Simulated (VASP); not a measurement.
# SnS2 (R-3m) in VASP: notebook

The runs below take SnS2 through single point, with PBE, HSE06, PBE-based screened hybrid.

Everything below comes from runs of VASP 6.6.1. Logs are shortened: lines on timing, memory, paths and dates and some standing lists are left out, and cuts for length are marked.

**1. The structure**

It takes space group R-3m (No. 166, trigonal). The conventional cell has a = 3.661 Å, b = 3.661 Å, c = 18.053 Å, α = 90.00°, β = 90.00°, γ = 120.00°. Around Sn (site symmetry -3m) lie 6 S at 2.57 Å. S (site symmetry 3m) has 3 Sn at 2.57 Å as nearest neighbours.

The cell was built by a generator and needn't be a form met in nature.

**2. Single point, PBE**

INCAR

```
SYSTEM = SnS2
PREC     = Accurate       ! precision mode
ENCUT    = 520            ! plane-wave cutoff, eV
EDIFF    = 1E-6           ! SCF threshold, eV
ISMEAR   = 0              ! smearing method
SIGMA    = 0.01           ! smearing width, eV
LREAL    = .FALSE.        ! projectors in reciprocal space
LASPH    = .TRUE.         ! aspherical terms in the spheres
NELM     = 100            ! most SCF steps
ALGO     = Fast           ! electronic algorithm
ISIF     = 2              ! what is computed and relaxed
LWAVE    = .FALSE.        ! write WAVECAR
LCHARG   = .FALSE.        ! write CHGCAR
GGA      = PE             ! functional
NBANDS   = 20             ! bands
```

KPOINTS

```
regular mesh
0
G
  6 6 6
  0 0 0
```

POSCAR

```
SnS2
1.0
    1.8307252305      1.0569697046      6.0176040142
   -1.8307252305      1.0569697046      6.0176040142
    0.0000000000     -2.1139394093      6.0176040142
Sn S
1 2
Direct
    0.0000000000      0.0000000000      0.0000000000
    0.2523399205      0.2523399205      0.2523399205
    0.7476600795      0.7476600795      0.7476600795
```

Potentials or basis: VASP PAW PBE potentials, release 64 (Sn_d, S).

On the command line:

```bash
cat potpaw_PBE.64/Sn_d/POTCAR potpaw_PBE.64/S/POTCAR > POTCAR
mpirun -np 1 vasp_std > vasp.out
```

OUTCAR:

```text
SYSTEM = SnS2
   PREC = Accurate
   ENCUT = 520
   EDIFF = 1E-6
   ISMEAR = 0
   LREAL = .FALSE.
   LASPH = .TRUE.
   NELM = 100
   ISIF = 2
   GGA = PE

 ion  position               nearest neighbor table
   1  0.000  0.000  0.000-   3 2.57   3 2.57   2 2.57   2 2.57   3 2.57   2 2.57
   2  0.252  0.252  0.252-   1 2.57   1 2.57   1 2.57
   3  0.748  0.748  0.748-   1 2.57   1 2.57   1 2.57

  LATTYP: Found a trigonal (rhomboedric) cell.
 ALAT       =     6.3781108408
 COS(alpha) =     0.8352246644

  Lattice vectors:

 A1 = (   1.8307252305,   1.0569697046,   6.0176040142)
 A2 = (  -1.8307252305,   1.0569697046,   6.0176040142)
 A3 = (   0.0000000000,  -2.1139394093,   6.0176040142)

Analysis of symmetry for initial positions (statically):
=====================================================================
 Subroutine PRICEL returns:
 Original cell was already a primitive cell.

 Routine SETGRP: Setting up the symmetry group for a
 trigonal (rhombohedral) supercell.

 Subroutine GETGRP returns: Found 12 space group operations
 (whereof 12 operations were pure point group operations)
 out of a pool of 12 trial point group operations.

The static configuration has the point symmetry D_3d.

Analysis of symmetry for dynamics (positions and initial velocities):
=====================================================================
 Subroutine PRICEL returns:
 Original cell was already a primitive cell.

 Routine SETGRP: Setting up the symmetry group for a
 trigonal (rhombohedral) supercell.

 Subroutine GETGRP returns: Found 12 space group operations
 (whereof 12 operations were pure point group operations)
 out of a pool of 12 trial point group operations.

The dynamic configuration has the point symmetry D_3d.

 Subroutine INISYM returns: Found 12 space group operations
 (whereof 12 operations are pure point group operations),
 and found     1 'primitive' translations

----------------------------------------------------------------------------------------

                                     Primitive cell

  volume of cell :      69.8651

  direct lattice vectors                    reciprocal lattice vectors
     1.830725230  1.056969705  6.017604014     0.273115808  0.157683485  0.055393032
    -1.830725230  1.056969705  6.017604014    -0.273115808  0.157683485  0.055393032
     0.000000000 -2.113939409  6.017604014     0.000000000 -0.315366970  0.055393032

  length of vectors
     6.378110841  6.378110841  6.378110841     0.320194806  0.320194806  0.320194806

  position of ions in fractional coordinates (direct lattice)
     0.000000000  0.000000000  0.000000000
     0.252339920  0.252339920  0.252339920
     0.747660080  0.747660080  0.747660080

  ion indices of the primitive-cell ions
   primitive index   ion index
                 1           1
                 2           2
                 3           3

----------------------------------------------------------------------------------------

 KPOINTS: regular mesh

Automatic generation of k-mesh.
 Grid dimensions read from file:
 generate k-points for:    6    6    6

 Generating k-lattice:

  Cartesian coordinates                     Fractional coordinates (reciprocal lattice)
     0.045519301  0.026280581  0.009232172     0.166666667 -0.000000000  0.000000000
    -0.045519301  0.026280581  0.009232172    -0.000000000  0.166666667  0.000000000
     0.000000000 -0.052561162  0.009232172     0.000000000  0.000000000  0.166666667

  Length of vectors
     0.053365801  0.053365801  0.053365801

  Shift w.r.t. Gamma in fractional coordinates (k-lattice)
     0.000000000  0.000000000  0.000000000

 Subroutine IBZKPT returns following result:
 ===========================================

 Found     32 irreducible k-points:

 Following reciprocal coordinates:
            Coordinates               Weight
  0.000000  0.000000  0.000000      1.000000
  0.166667  0.000000  0.000000      6.000000
  0.333333  0.000000  0.000000      6.000000
  0.500000  0.000000  0.000000      3.000000
  0.166667  0.166667  0.000000      6.000000
  0.333333  0.166667  0.000000     12.000000
[... 16 lines left out ...]
  0.500000  0.500000  0.166667      6.000000
 -0.333333  0.500000  0.166667     12.000000
 [... further k-points ...]
   k-points           NKPTS =     32   k-points in BZ     NKDIM =     32   number of bands    NBANDS=     20
   number of dos      NEDOS =    301   number of ions     NIONS =      3
   total plane-waves  NPLWV = 110592
   dimension x,y,z NGX =    48 NGY =   48 NGZ =   48
   dimension x,y,z NGXF=    96 NGYF=   96 NGZF=   96
   ions per type =               1   2
   NGX,Y,Z   is equivalent  to a cutoff of  12.51, 12.51, 12.51 a.u.
   NGXF,Y,Z  is equivalent  to a cutoff of  25.02, 25.02, 25.02 a.u.
 SYSTEM =  SnS2
   PREC   = accura    normal or accurate (medium, high low for compatibility)
   ISTART =      0    job   : 0-new  1-cont  2-samecut
   ICHARG =      2    charge: 1-file 2-atom 10-const
   ISPIN  =      1    spin polarized calculation?
   LNONCOLLINEAR =      F non collinear calculations
   LSORBIT =      F    spin-orbit coupling
   LASPH  =      T    aspherical Exc in radial PAW
   ENCUT  =  520.0 eV  38.22 Ry    6.18 a.u.  11.86 11.86 11.86*2*pi/ulx,y,z
   NELM   =    100;   NELMIN=  2; NELMDL= -5     # of ELM steps
   EDIFF  = 0.1E-05   stopping-criterion for ELM
   LREAL  =      F    real-space projection
   EDIFFG = 0.1E-04   stopping-criterion for IOM
   NSW    =      0    number of steps for IOM
   IBRION =     -1    ionic relax: 0-MD 1-quasi-New 2-CG
   NFREE  =      0    steps in history (QN), initial steepest desc. (CG)
   ISIF   =      2    stress and relaxation
   ISYM   =      2    0-nonsym 1-usesym 2-fastsym
   POTIM  = 0.5000    time-step for ionic-motion
   TEBEG  =    0.0;   TEEND  =   0.0 temperature during run
   PSTRESS=    0.0 pullay stress
   NELECT =      26.0000    total number of electrons
   NUPDOWN=      -1.0000    fix difference up-down
   EMIN   =  10.00;   EMAX   =-10.00  energy-range for DOS
   EFERMI =   0.00;   METHOD = LEGACY
   ISMEAR =     0;   SIGMA  =   0.01  broadening in eV -4-tet -1-fermi 0-gaus
   EFERMI_NEDOS =   21; number of points for ismear=-14 and -15
   IALGO  =     68    algorithm
   IMIX   =      4    mixing-type and parameters
     AMIX     =   0.40;   BMIX     =  1.00
     AMIX_MAG =   1.60;   BMIX_MAG =  1.00
  volume/ion in A,a.u.               =      23.29       157.16
  Fermi-wavevector in a.u.,A,eV,Ry     =   1.177549  2.225245 18.866142  1.386622
  Thomas-Fermi vector in A             =   2.313894
   LORBIT       =      0    0 simple, 1 ext, 2 COOP (PROOUT), +10 PAW based schemes
   GGA     = PE    functional components
   LHFCALC =     F    Hartree Fock is set to
   AEXX    =    0.0000 exact exchange contribution
   IVDW    =     0    specifies the selected vdW correction
   LEPSILON=     F    determine dielectric tensor
   LRPA    =     F    only Hartree local field effects (RPA)
 non-spin polarized calculation
 RMM-DIIS sequential band-by-band and
 Gauss-broadening in eV      SIGMA  =   0.01
  energy-cutoff  :      520.00
  volume of cell :       69.87
 maximum number of plane-waves:      1901
   NGX = 23   NGY = 23   NGZ = 23

 number of electron      26.0000003 magnetization

 Free energy of the ion-electron system (eV)
  ---------------------------------------------------
  ext. energy  EPLUGINS =         0.00000000
  ---------------------------------------------------
  free energy    TOTEN  =       -13.16075366 eV

  energy without entropy =      -13.16075366  energy(sigma->0) =      -13.16075366

 E-fermi :   4.4495     XC(G=0):  -9.4411

 val. band max:        4.3754456039   @ k =  -0.1667   0.1667   0.0000
 cond. band min:       5.4850980790   @ k =   0.5000   0.5000   0.0000
 fundamental gap:      1.1096524751
 Fermi energy:         4.4495464886

 k-point     1 :       0.0000    0.0000    0.0000
  band No.  band energies     occupation
      1     -16.5664      2.00000
      2     -16.5664      2.00000
      3     -16.5270      2.00000
      4     -16.4993      2.00000
      5     -16.4993      2.00000
      6      -9.3697      2.00000
[... 12 lines left out ...]
     19      13.4333      0.00000
     20      13.4344      0.00000

 k-point     2 :       0.1667    0.0000    0.0000
  band No.  band energies     occupation
      1     -16.5839      2.00000
      2     -16.5526      2.00000
      3     -16.5168      2.00000
      4     -16.5066      2.00000
      5     -16.4968      2.00000
      6      -9.0612      2.00000
[... 12 lines left out ...]
     19      13.9468      0.00000
     20      14.1081      0.00000

 k-point     3 :       0.3333    0.0000    0.0000
  band No.  band energies     occupation
      1     -16.6242      2.00000
      2     -16.5381      2.00000
      3     -16.5284      2.00000
      4     -16.4839      2.00000
      5     -16.4783      2.00000
      6      -8.2161      2.00000
[... 12 lines left out ...]
     19      13.5083      0.00000
     20      14.4351      0.00000

 k-point     4 :       0.5000    0.0000    0.0000
  band No.  band energies     occupation
      1     -16.6453      2.00000
      2     -16.5367      2.00000
      3     -16.5358      2.00000
      4     -16.4699      2.00000
      5     -16.4629      2.00000
      6      -7.4090      2.00000
[... 429 lines left out ...]
 k-point    23 :       0.5000    0.5000    0.1667
  band No.  band energies     occupation
      1     -16.6243      2.00000
      2     -16.5380      2.00000
      3     -16.5284      2.00000
      4     -16.4838      2.00000
      5     -16.4783      2.00000
      6      -8.1421      2.00000
[... 12 lines left out ...]
     19      13.9457      0.00000
     20      15.0277      0.00000

 k-point    24 :      -0.3333    0.5000    0.1667
  band No.  band energies     occupation
      1     -16.6238      2.00000
      2     -16.5532      2.00000
      3     -16.5226      2.00000
      4     -16.4846      2.00000
      5     -16.4674      2.00000
      6      -7.5016      2.00000
[... 12 lines left out ...]
     19      13.8165      0.00000
     20      15.6063      0.00000

 [... further k-points ...]

------------------------ aborting loop because EDIFF is reached ----------------------------------------

  FORCE on cell =-STRESS in cart. coord.  units (eV):
  Direction    XX          YY          ZZ          XY          YZ          ZX
  --------------------------------------------------------------------------------------
  -------------------------------------------------------------------------------------
  Total        1.2859469      1.2859469      1.3328683      0.0000000     -0.0000000      0.0000000
  in kB       29.4898840     29.4898840     30.5659045      0.0000000     -0.0000000      0.0000000
  external PRESSURE =      29.8485575 kB  Pullay stress =       0.0000000 kB

 VOLUME and BASIS-vectors are now :
 -----------------------------------------------------------------------------
  energy-cutoff  :      520.00
  volume of cell :       69.87
      direct lattice vectors                 reciprocal lattice vectors
     1.830725230  1.056969705  6.017604014     0.273115808  0.157683485  0.055393032
    -1.830725230  1.056969705  6.017604014    -0.273115808  0.157683485  0.055393032
     0.000000000 -2.113939409  6.017604014     0.000000000 -0.315366970  0.055393032

 POSITION                                       TOTAL-FORCE (eV/Angst)
 -----------------------------------------------------------------------------------
      0.00000      0.00000      0.00000        -0.000000      0.000000      0.000000
      0.00000     -0.00000      4.55545         0.000000      0.000000     -0.203080
      0.00000     -0.00000     13.49737         0.000000     -0.000000      0.203080
 -----------------------------------------------------------------------------------
    total drift:                                0.000000      0.000000     -0.000000

  FREE ENERGIE OF THE ION-ELECTRON SYSTEM (eV)
  ---------------------------------------------------
  free  energy   TOTEN  =       -13.1607536595 eV

  energy  without entropy=      -13.1607536595  energy(sigma->0) =      -13.16075366
```

Run time: 2.3 min. Hardware: 1 thread of Intel Xeon Platinum 8488C (Sapphire Rapids), shared host; peak memory 0.32 GiB.

What came out:

| Property | Result |
| --- | --- |
| Free energy | -13.1608 eV |
| Pressure | 3.0 GPa |
| Largest force | 0.203 eV/Å |
| Band gap on the k mesh | 1.11 eV, indirect (least direct gap 1.30 eV) |

Forces on the atoms (eV/Å):
```
Sn   0.000  0.000  0.000
S    0.000  0.000 -0.203
S    0.000  0.000  0.203
```

Caveat: spin-orbit coupling is left out, which moves the levels of the heavy elements. A k mesh can miss the band edges.

(Part 1 of 2 ends here.)
